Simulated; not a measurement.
**What strain does to SrTe (h-MgO type)**

SrTe built on the h-MgO prototype, relaxed with r2SCAN in a PAW code. Space group P6_3/mmc (No. 194), hexagonal; a = 5.677 Å, c = 6.642 Å in the conventional setting, 46.35 Å³ an atom. Sr is surrounded by 5 Te at 3.28–3.32 Å; Te is surrounded by 5 Sr at 3.28–3.32 Å.

The axes x, y and z are those of this cell:
```
Sr Te
1.0
     5.67695    0.00000    0.00000
    -2.83847    4.91638    0.00000
     0.00000    0.00000    6.64210
Sr Te
2 2
Direct
  0.33333 0.66667 0.25000
  0.66667 0.33333 0.75000
  0.66667 0.33333 0.25000
  0.33333 0.66667 0.75000
```

Unstrained: With PBE the valence top lies at Γ and the conduction bottom at K, 2.154 eV higher; the smallest vertical gap, at Γ, is 2.284 eV. r2SCAN gives an indirect gap of 2.539 eV, from Γ to K; the least direct gap is 2.731 eV at Γ. Meshes: PBE 6×6×4, r2SCAN 6×6×4. Strains are changes of length per length. After each strain the atoms were relaxed again with r2SCAN within the symmetry that the strain leaves, so tilts or polar shifts that break it weren't tested; points keep the names that they have in the unstrained zone. Note: simulated data, non-magnetic, for a generated structure that need not be the stable one.

Changes of the least gap in eV (an overlap counts as a negative gap):

| strain | volume change (%) | space group | PBE | r2SCAN | energy rise, r2SCAN (meV/atom) |
| --- | --- | --- | --- | --- | --- |
| uniaxial +3.67 % along x | +3.7 | Cmcm | +0.057 | +0.076 | 6.4 |

Uniaxial +3.67 % along x, other directions held. PBE: the gap goes from 2.154 to 2.211 eV (+0.057 eV); it turns from indirect (Γ → K) to direct (Γ). r2SCAN: the gap goes from 2.539 to 2.615 eV (+0.076 eV). Stress change with r2SCAN, compression positive: xx -1.19, yy -1.01, zz -0.33 GPa.

No spin-orbit coupling is included; it can move band edges with weight on the heavy atoms by tenths of an eV.

Timing: 3 timed runs behind this (inputs of 4 atoms) took 8.8 to 87 s of wall time each, on 2 to 4 threads (processor not recorded). Among them: PBE single point, 8.8 s on 4 threads; r2SCAN single point, 20 s on 4 threads. This isn't a like-for-like benchmark. The program was a development build.
